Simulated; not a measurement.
# ScFe₂: reading a single point

```
Sc Fe
1.0
     0.00000    3.48585    3.48585
     3.48585    0.00000    3.48585
     3.48585    3.48585    0.00000
Sc Fe
2 4
Direct
  0.00000 0.00000 0.00000
  0.25000 0.25000 0.25000
  0.62500 0.62500 0.62500
  0.12500 0.62500 0.62500
  0.62500 0.62500 0.12500
  0.62500 0.12500 0.62500
```

Method: PBE, with U = 2.38 eV and J = 0.67 eV on Fe d (all-electron-ortho-atomic projectors), no spin polarisation; PAW, plane waves to 420 eV, 8×8×8 Γ-centred mesh, gaussian occupations (width 0.0961 eV), atoms fixed.

Task: What happens at the Fermi level?

Result: It is a metal, with about 9.5 states/eV a cell as the mean within 0.25 eV of the Fermi level, mostly Fe d (89 %).

Task: How is the charge shared?

Result: Bader charges in e: Sc +1.41, Fe -0.70. In the mean Sc gives up most and Fe takes most.

Task: Describe some of the short contacts.

Result: Fe–Fe at 2.46 Å: least valence density 0.36 e/Å³ and ELF 0.28 there. Sc–Fe at 2.89 Å: least valence density 0.19 e/Å³ and ELF 0.21 there. Sc–Sc at 3.02 Å: least valence density 0.11 e/Å³ and ELF 0.08 there. Both are smooth PAW fields, read partly inside the augmentation spheres.

Task: Is the cell too large or too small?

Result: The pressure is -7.8 GPa (compression positive), so with the atoms held at these fractions the cell would first shrink.

Origin: a known structure type with other elements, at an estimated volume, so it need not be a known compound. Caveats: no spin polarisation, so a magnetic state may lie lower.

The run behind this (6 atoms in its input) took 47 s (wall time) on one thread (processor not recorded). The program was a development build.
